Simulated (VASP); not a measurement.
# GaN: convergence, bands with their orbital characters

GaN, F-43m (no. 216), 2 atoms in the cell. PBE, spin-orbit coupling, projected bands; PAW potentials Ga_d, N (PBE set). VASP 6.6.1.

Wanted: smallest gap over path and mesh within 0.01 eV; orbital make-up of the valence top within 0.02; orbital make-up of the conduction bottom within 0.02.

POSCAR:
```
GaN
1.0
    0.0000000000      2.2535006075      2.2535006075
    2.2535006075      0.0000000000      2.2535006075
    2.2535006075      2.2535006075      0.0000000000
Ga N
1 1
Direct
    0.0000000000      0.0000000000      0.0000000000
    0.2500000000      0.2500000000      0.2500000000
```

The series start from Cutoff ENCUT (eV): 500; k mesh: 8 × 8 × 8; PREC: Accurate; Solver at the extra k points: default. Each series keeps the choices made before it, and each single choice may use up half of a tolerance.

## Cutoff ENCUT (eV)

| Cutoff ENCUT (eV) | Smallest gap over path and mesh (eV) | Orbital make-up of the valence top, largest deviation | Orbital make-up of the conduction bottom, largest deviation |
|---|---|---|---|
| 300 | 1.624 | 0.021 | 0.000 |
| 400 | 1.709 | 0.004 | 0.002 |
| 500 | 1.721 | 0.001 | 0.001 |
| 700 (reference) | 1.722 | 0.000 | 0.000 |

Chosen: 500, the loosest value from which every tighter one stays within half of the tolerance.

## k mesh

| k mesh | Smallest gap over path and mesh (eV) | Orbital make-up of the valence top, largest deviation | Orbital make-up of the conduction bottom, largest deviation |
|---|---|---|---|
| 4 × 4 × 4 | 1.701 | 0.001 | 0.002 |
| 6 × 6 × 6 | 1.719 | 0.000 | 0.000 |
| 8 × 8 × 8 | 1.721 | 0.000 | 0.000 |
| 11 × 11 × 11 (reference) | 1.721 | 0.000 | 0.000 |

Chosen: 6 × 6 × 6.

## PREC

| PREC | Smallest gap over path and mesh (eV) | Orbital make-up of the valence top, largest deviation | Orbital make-up of the conduction bottom, largest deviation | Time (s) |
|---|---|---|---|---|
| Accurate | 1.719 | 0.000 | 0.000 | 50 |
| Normal | 1.719 | 0.001 | 0.000 | 34 |
| Single | 1.720 | 0.001 | 0.000 | 45 |

Chosen: Normal, the fastest of those that stay within half of the tolerance.

## Solver at the extra k points

| Solver at the extra k points | Smallest gap over path and mesh (eV) | Orbital make-up of the valence top, largest deviation | Orbital make-up of the conduction bottom, largest deviation |
|---|---|---|---|
| default | 1.719 | 0.000 | 0.000 |
| KPOINTS_OPT_MODE 2 | 1.719 | 0.000 | 0.000 |
| KPOINTS_OPT_NKBATCH 4 | 1.719 | 0.000 | 0.000 |

Chosen: default.

## All choices together

| Input | Smallest gap over path and mesh (eV) | Orbital make-up of the valence top, largest deviation | Orbital make-up of the conduction bottom, largest deviation |
|---|---|---|---|
| program defaults, k points 0.5 per Å apart (naive) | 1.696 | 0.003 | 0.002 |
| chosen settings | 1.719 | 0.002 | 0.001 |
| reference settings throughout | 1.722 | 0.000 | 0.000 |

The tolerance is met.

## The input

INCAR:
```
PREC     = Normal         # precision mode
ENCUT    = 500            # plane-wave cutoff, eV
EDIFF    = 1E-6           # SCF threshold, eV
ISMEAR   = 0              # smearing method
SIGMA    = 0.02           # smearing width, eV
LASPH    = True           # aspherical terms in the spheres
LREAL    = False          # projectors in reciprocal space
ALGO     = Normal         # electronic algorithm
NELM     = 120            # most SCF steps
LWAVE    = False          # write WAVECAR
LCHARG   = False          # write CHGCAR
NBANDS   = 30             # bands
KPAR     = 2            
GGA      = PE             # functional
LSORBIT  = True           # spin-orbit coupling
GGA_COMPAT= False        
MAGMOM   = 6*0            # initial moments
LORBIT   = 11             # projections on sites
```

KPOINTS:
```
Automatic mesh
0
Gamma
  6 6 6
  0 0 0
```

KPOINTS_OPT:
```
path GXWKGLUWLK,UX
10
line-mode
reciprocal
 0.0000000000  0.0000000000  0.0000000000  G
 0.5000000000  0.0000000000  0.5000000000  X

 0.5000000000  0.0000000000  0.5000000000  X
 0.5000000000  0.2500000000  0.7500000000  W

 0.5000000000  0.2500000000  0.7500000000  W
 0.3750000000  0.3750000000  0.7500000000  K

 0.3750000000  0.3750000000  0.7500000000  K
 0.0000000000  0.0000000000  0.0000000000  G

 0.0000000000  0.0000000000  0.0000000000  G
 0.5000000000  0.5000000000  0.5000000000  L

 0.5000000000  0.5000000000  0.5000000000  L
 0.6250000000  0.2500000000  0.6250000000  U

 0.6250000000  0.2500000000  0.6250000000  U
 0.5000000000  0.2500000000  0.7500000000  W

 0.5000000000  0.2500000000  0.7500000000  W
 0.5000000000  0.5000000000  0.5000000000  L

 0.5000000000  0.5000000000  0.5000000000  L
 0.3750000000  0.3750000000  0.7500000000  K

 0.6250000000  0.2500000000  0.6250000000  U
 0.5000000000  0.0000000000  0.5000000000  X
```

Commands:
```
cat potpaw_PBE.64/Ga_d/POTCAR potpaw_PBE.64/N/POTCAR > POTCAR
mpirun -np 2 vasp_ncl > vasp.out
```

The chosen input took VASP 6.6.1 34 s on 2 cores (Intel Xeon Platinum 8259CL @ 2.50GHz (Skylake/Cascade Lake)), a shared host.
